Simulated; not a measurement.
This is a relaxation of cell and atoms with the program on BP in the 4H polytype structure; the level of theory is PBEsol. It starts from a supercell of the end of a PBEsol relaxation, slightly strained and with each coordinate displaced at random by about 0.03 Å.

```yaml
crystal:
  lattice:
    - [3.1967126965, -0.0048405695, 0.0110171924]
    - [-1.6025484044, 2.7506261247, -0.0180555599]
    - [0.036260359, -0.0476836153, 10.4679086592]
  atoms:
    - { symbol: B, position: [-0.0050485128, -0.0019640856, 0.0033429406] }
    - { symbol: B, position: [0.3271229032, 0.6596328132, 0.2495012242] }
    - { symbol: B, position: [-0.0205900248, -0.0100537678, 0.4977643739] }
    - { symbol: B, position: [0.6698311534, 0.3499282152, 0.7514657174] }
    - { symbol: P, position: [0.0142809216, -0.0011706921, 0.1854736074] }
    - { symbol: P, position: [0.3366727467, 0.6714321505, 0.4363836061] }
    - { symbol: P, position: [0.0141155271, 0.0042218226, 0.6913121912] }
    - { symbol: P, position: [0.6805616654, 0.3480794, 0.9379856823] }
kpoints:
  mp_grid: { grid: [6, 6, 2] }
hamiltonian:
  xc: pbesol
scf:
  occupations: { method: fermi_dirac, width: 0.05 }
relax:
  f_tol: 0.01
  cell: {}
  max_steps: 120
output:
  write_density: true
  write_potential: true
  elf: true
  volumetric_format: npy
```

The trajectory has 5 recorded frames, each with fractional positions and then forces in eV/Å along x, y and z. Some frames, the last among them, repeat a geometry solved again on a basis re-selected at its cell; pressure is positive in compression.

Step 1: energy 0.0 meV/atom from step 1, largest force component 1.203 eV/Å, pressure +1.22 GPa; a = 3.197 Å, b = 3.183 Å, c = 10.468 Å, α = 90.65°, β = 89.60°, γ = 120.31°
```
B  0.9950 0.9980 0.0033     0.535   0.887  -0.693
B  0.3271 0.6596 0.2495     0.882   0.389  -0.313
B  0.9794 0.9899 0.4978     1.203   0.842   0.878
B  0.6698 0.3499 0.7515     0.981  -0.579   0.040
P  0.0143 0.9988 0.1855    -0.967  -0.293   0.620
P  0.3367 0.6714 0.4364    -1.030  -0.820   0.127
P  0.0141 0.0042 0.6913    -1.107   0.495  -1.174
P  0.6806 0.3481 0.9380    -0.495  -0.921   0.515
```

**Question.** How does the relaxation go on, and where does it end?

**Answer.**
Step 2: energy -19.3 meV/atom from step 1, largest force component 0.551 eV/Å, pressure +0.58 GPa; a = 3.188 Å, b = 3.185 Å, c = 10.483 Å, α = 89.52°, β = 91.05°, γ = 120.07°
```
B  0.9981 0.9984 0.0026     0.165   0.551  -0.356
B  0.3339 0.6663 0.2497     0.356   0.253  -0.169
B  0.9968 0.9959 0.4989     0.481   0.405   0.521
B  0.6671 0.3414 0.7509     0.441  -0.314  -0.065
P  0.0074 0.0045 0.1865    -0.367  -0.257   0.324
P  0.3397 0.6701 0.4373    -0.498  -0.401   0.027
P  0.0029 0.0012 0.6887    -0.427   0.304  -0.451
P  0.6710 0.3423 0.9387    -0.151  -0.541   0.169
```

Step 3: energy -26.9 meV/atom from step 1, largest force component 0.008 eV/Å, pressure -0.06 GPa; a = 3.190 Å, b = 3.189 Å, c = 10.485 Å, α = 89.99°, β = 90.01°, γ = 120.01°
```
B  0.0021 0.0024 0.0011    -0.004   0.008   0.004
B  0.3355 0.6694 0.2497     0.000   0.001  -0.001
B  0.0020 0.0023 0.5011     0.005   0.004   0.007
B  0.6687 0.3359 0.7497     0.001  -0.001  -0.001
P  0.0022 0.0027 0.1874     0.002  -0.004  -0.006
P  0.3355 0.6690 0.4384    -0.006  -0.001   0.001
P  0.0021 0.0026 0.6874     0.001  -0.001  -0.005
P  0.6688 0.3358 0.9384     0.002  -0.006   0.001
```

Step 4: energy -26.9 meV/atom from step 1, largest force component 0.001 eV/Å, pressure -0.01 GPa; a = 3.189 Å, b = 3.189 Å, c = 10.484 Å, α = 90.00°, β = 90.00°, γ = 120.00°
```
B  0.0021 0.0025 0.0011     0.000   0.001   0.000
B  0.3355 0.6692 0.2497     0.000   0.000   0.000
B  0.0021 0.0025 0.5011     0.000   0.000   0.000
B  0.6688 0.3359 0.7497     0.000   0.000   0.000
P  0.0021 0.0026 0.1874     0.000  -0.001   0.000
P  0.3354 0.6691 0.4384     0.000   0.000   0.000
P  0.0021 0.0025 0.6874     0.000   0.000   0.000
P  0.6688 0.3358 0.9384     0.000   0.000   0.000
```

Step 5: energy -26.9 meV/atom from step 1, largest force component 0.001 eV/Å, pressure 0.00 GPa; a = 3.189 Å, b = 3.189 Å, c = 10.484 Å, α = 90.00°, β = 90.00°, γ = 120.00°
```
B  0.0021 0.0025 0.0011     0.000   0.000   0.000
B  0.3355 0.6692 0.2497     0.000  -0.001   0.000
B  0.0021 0.0025 0.5011     0.000   0.000   0.000
B  0.6688 0.3359 0.7497     0.000   0.000   0.001
P  0.0021 0.0026 0.1874     0.000   0.000   0.000
P  0.3354 0.6691 0.4384     0.000   0.000   0.000
P  0.0021 0.0025 0.6874     0.000   0.000   0.000
P  0.6688 0.3358 0.9384     0.000   0.000   0.000
```

In 4 steps the volume changed by +0.4 %; between the first SCF and the last, each on a basis chosen for its cell, the energy fell by 26.9 meV an atom. At the end: it is hexagonal, P6_3mc (No. 186); conventional cell a = 3.189 Å, c = 10.484 Å, 11.54 Å³ an atom. Around B lie 4 P at 1.95 Å; around B lie 4 P at 1.95–1.98 Å; around P lie 4 B at 1.95 Å; around P lie 4 B at 1.95–1.98 Å.

Run as `dft run input.yaml --threads 4 --pin off --max-ram 4608MiB --backend cpu --events-out ev --progress --plain --runs-dir out`. It took 13 s on 4 threads of Arm Neoverse V1 (shared host); peak host memory 0.41 GiB.

No spin polarisation. The prototype was imposed, so other structures may be more stable.
